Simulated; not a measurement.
## Fe₂As: from a trial structure to a relaxed crystal

Computed with DFT PBE, scalar-relativistic, plane waves, PAW.

The start puts Fe₂As on the AlB2 structure type (P6/mmm, No. 191), with As in place of Al, Fe in place of B, at a guessed volume.

The final relaxation ran on this input, with the default PAW datasets:

```yaml
crystal:
  lattice:
    - [3.9545029834, 0.0, 0.0]
    - [-1.9772514917, 3.4247000429, 0.0]
    - [0.0, 0.0, 2.9352413742]
  atoms:
    - { symbol: Fe, position: [0.3333333333, 0.6666666667, 0.5], spin: 1.97 }
    - { symbol: Fe, position: [0.6666666667, 0.3333333333, 0.5], spin: 1.97 }
    - { symbol: As, position: [0.0, 0.0, 0.0] }
basis:
  ecutwfc: 420
kpoints:
  mp_grid: { grid: [12, 12, 16] }
hamiltonian:
  xc: pbe
scf:
  occupations: { method: gaussian, width: 0.1 }
output:
  forces: true
  stress: true
  eigenvalues: true
  populations: true
  write_density: true
  write_potential: true
  elf: true
  volumetric_format: npy
magnetization:
  spin_polarized: true
relax:
  adjacent_minimum: "off"
  f_tol: 0.01
  max_steps: 80
  cell: { stress_tol: 0.05 }
```

Launched as:

```bash
dft run input.yaml --threads 1 --pin off --max-ram 2560MiB --backend cpu --events-out ev --progress --plain --runs-dir out
```

The run took 2.5 min on 1 thread of Intel(R) Xeon(R) 6975P-C (Granite Rapids) (shared host), peak memory 0.66 GiB.

End of the output:

```
SCF converged after 7 iterations
Magnetization: 5.0471 μB (26.0235 up, 20.9765 down)
Absolute magnetization: 5.1726 μB (∫|ρ↑−ρ↓|, with the PAW one-centre terms)
Spin contamination: 0.1034 ħ² per cell (⟨S²⟩ above its minimum at these occupations)
Per-site moments (μB) at R_I (Å): [(2.457788, 0.989519), (2.457788, 0.989519), (-0.004279, 1.134210)]
Free energy (F): -13815.951376 eV
Harris-Foulkes:  -13815.951376 eV  (|F-HF|=3.64e-12)
Internal energy: -13815.935243 eV  (E = F + TS)
E sigma→0 (E₀):  -13815.943310 eV
Entropy (-TS):   -0.016133 eV (-5.378 meV/atom)
Fermi energy:    16.670031 eV
--- Per-component energies (eV) ---
  E_band       = -637.387985
  E_kinetic    = 804.583364
  E_local      = -5803.782385  (includes V_loc(G=0)·N_el)
  E_nonlocal   = -222.578172
  E_hartree    = 2671.443965
  E_xc         = -313.448905
  E_vxc        = -380.834282  (∫ρ·V_xc dr)
  E_paw        = -4575.067155  (= ΣΔE_a)
  E_vpaw       = -377.666354  (= ΣTr[D̂ρ^β])
  E_aug_tail   = 0.001873  (compensation charges beyond the density's cutoff)
  E_ewald      = -6377.087828
  E_smearing   = -0.016133  (= −TS)
  E_closure    =  0.000000  (closes the sum)
  Σ components = -13815.951376   (vs F -13815.951376, Δ=0.00e0)
--- Forces (eV/Å), atoms counted from 1 ---
  atom   1  Fe     0.00000000     0.00000000     0.00000000
  atom   2  Fe     0.00000000     0.00000000     0.00000000
  atom   3  As     0.00000000     0.00000000     0.00000000
  max |Σ_I F_I| component: 4.63e-18 eV/Å
--- Stress (GPa, compression-positive) ---
        0.029901       0.000000       0.000000
        0.000000       0.029901       0.000000
        0.000000       0.000000       0.010882
  P = ⅓ Tr σ = 0.0236 GPa (0.236 kbar)
  k-point 0 ↑: bands = ["-71.6043", "-71.5349", "-37.7414", "-37.7129", "-37.7129", "-37.6894", "-37.4724", "-37.4724", "-19.7499", "-19.6818", "-19.6818", "-19.6535", "-19.6535", "2.5784", "11.5722", "11.5722", "12.8219", "13.9329", "13.9329", "14.0016", "14.2988", "14.2988", "15.1802", "15.1802", "15.6619", "17.8233", "17.8233", "19.4406", "19.4406", "20.7408", "23.8074"]
  k-point 1 ↑: bands = ["-71.6040", "-71.5346", "-37.7449", "-37.7126", "-37.7126", "-37.6926", "-37.4721", "-37.4721", "-19.7467", "-19.6828", "-19.6828", "-19.6534", "-19.6534", "2.6537", "11.6190", "11.6190", "12.8582", "13.8880", "13.8880", "14.0735", "14.2831", "14.2831", "15.1478", "15.1478", "15.6788", "17.8422", "17.8422", "19.5743", "19.5743", "20.0888", "23.8178"]
  k-point 2 ↑: bands = ["-71.6031", "-71.5337", "-37.7548", "-37.7115", "-37.7115", "-37.7016", "-37.4713", "-37.4713", "-19.7378", "-19.6857", "-19.6857", "-19.6532", "-19.6532", "2.8787", "11.7566", "11.7566", "12.9294", "13.7487", "13.7487", "14.2617", "14.2617", "14.2827", "15.0554", "15.0554", "15.7262", "17.8959", "17.8959", "18.7612", "19.9544", "19.9544", "23.8484"]
  k-point 170 ↓: bands = ["-68.7134", "-68.7134", "-35.0300", "-34.9025", "-34.9025", "-34.8662", "-34.8662", "-34.7009", "-19.6994", "-19.6994", "-19.6589", "-19.6466", "-19.6466", "6.7555", "10.2934", "12.5386", "12.5386", "15.0954", "15.0954", "15.8700", "16.2354", "17.2767", "17.2767", "17.7962", "18.6500", "18.6500", "18.6704", "19.6528", "19.6528", "23.6686", "23.6686"]
--- Relaxed structure (8 steps of the walk, 8 accepted, 2 SCFs on fresh bases) ---
  F+E_penalty+E_count = -13815.95137585 eV   max|allowed force component| = 1.619e-17 eV/Å   (the final SCF, on the basis selected at the relaxed cell)
  cell:  # Å, volume = 41.1076 Å³
    - [4.154903, 0.0, 0.0]
    - [-2.077452, 3.598252, 0.0]
    - [0.0, 0.0, 2.749601]
  atoms:
    - { symbol: Fe, position: [0.333333, 0.666667, 0.5] }
    - { symbol: Fe, position: [0.666667, 0.333333, 0.5] }
    - { symbol: As, position: [0.000000, 0.000000, 0.0] }
--- Löwdin populations: 3 sites ---
  site symbol q [e]    m [muB]
     0     Fe     15.6031     2.5376
     1     Fe     15.6031     2.5376
     2     As     15.4183     0.0157
  spilling = 0.007987 (of n_electrons = 47.000000)
```

Absolute energies hang on the potentials; compare differences alone.

The result has space group P6/mmm (No. 191). Fe has 3 Fe at 2.40 Å, 2 Fe at 2.75 Å and 6 As at 2.76 Å; As is coordinated by 2 As at 2.75 Å and 12 Fe at 2.76 Å.

Against the elements it lies at 0.39 eV/atom. Formation energies are uncorrected and refer to the elements' standard structures at the same level.

The k mesh leaves about 4 meV/atom of noise in metals.

A structure relaxed within its symmetry needn't be a true minimum.